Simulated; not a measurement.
Computed with an electronic-structure code, DFT PBE, scalar-relativistic, plane waves, PAW. Settings: cutoff 420 eV, Γ-centred meshes spaced at most about 0.3 Å⁻¹, and about 0.25 Å⁻¹ or finer for metals (2π included), Gaussian smearing. Spin is collinear in cells that carry moments; the others ran without spin or lost their moments.

Each guess is relaxed in cell and atoms at zero pressure, on a coarse mesh first where it starts far from rest and then on a converged one. The steps can't lower the symmetry of the start, but it can rise. Energies are static (0 K, no zero-point motion).

Two unrelaxed guesses for HfNiO4:

A. (collinear spin from parallel moments)

Space group P-3m1 (No. 164). a = 2.880 Å, b = 2.880 Å, c = 9.919 Å, α = 90.00°, β = 90.00°, γ = 120.00°
```csv
atom,site,symmetry,x,y,z
Hf,1b,-3m.,0.0000,0.0000,0.5000
Ni,1a,-3m.,0.0000,0.0000,0.0000
O,2d,3m.,0.6667,0.3333,0.8898
O,2d,3m.,0.6667,0.3333,0.3766
```

B. (collinear spin from parallel moments)

Space group P6/mmm (No. 191). a = 4.072 Å, b = 4.072 Å, c = 4.429 Å, α = 90.00°, β = 90.00°, γ = 120.00°
| atom | site | symmetry | x | y | z |
| --- | --- | --- | --- | --- | --- |
| Hf | 1b | 6/mmm | 0.0000 | 0.0000 | 0.5000 |
| Ni | 1a | 6/mmm | 0.0000 | 0.0000 | 0.0000 |
| O | 4h | 3m. | 0.3333 | 0.6667 | 0.1771 |

Task: Do they relax into the same structure? If not, which is lower?

Result: No. A ends lower, by 1.40 eV/atom. A: P-3m1 at 11.9 Å³/atom → P-3m1 at 14.7 Å³/atom; B: P6/mmm at 10.6 Å³/atom → P6/mmm at 9.8 Å³/atom. Counting O atoms around Hf and Ni (those within 1.25 times the shortest such distance or 1.15 times the sum of covalent radii, 1.27 where that leaves under three; the shortest distance is added where it exceeds 1.18 times the sum of covalent radii), the end of A has Hf 6, Ni 6 and the end of B has Hf 12, Ni 12 from 2.5 Å. End of A. Conventional cell: a = 3.095 Å, c = 10.633 Å. Hf has 6 O at 2.07 Å and 6 Hf at 3.09 Å; around Ni lie 6 O at 1.97 Å; O on its first site has 3 Ni at 1.97 Å and 3 O at 2.43 Å; 1 more site not described. End of B. Conventional cell: a = 3.553 Å, c = 5.402 Å. Around Hf lie 12 O at 2.41 Å and 2 Ni at 2.70 Å; Ni is surrounded by 12 O at 2.50 Å and 2 Hf at 2.70 Å; O is surrounded by 3 O at 2.05 Å, 3 Hf at 2.41 Å and 3 Ni at 2.50 Å.

Ends held by symmetry can be saddle points. No dispersion correction is applied, so the spacing and binding between layers, chains or molecules are poorly described (P-3m1), and this can change margins and order among such cells. Spin–orbit coupling, which can matter for Hf, is left out. In such compounds of Ni a zero gap at this level may well be an artefact, since no Hubbard U is applied. Another magnetic order may lie lower.
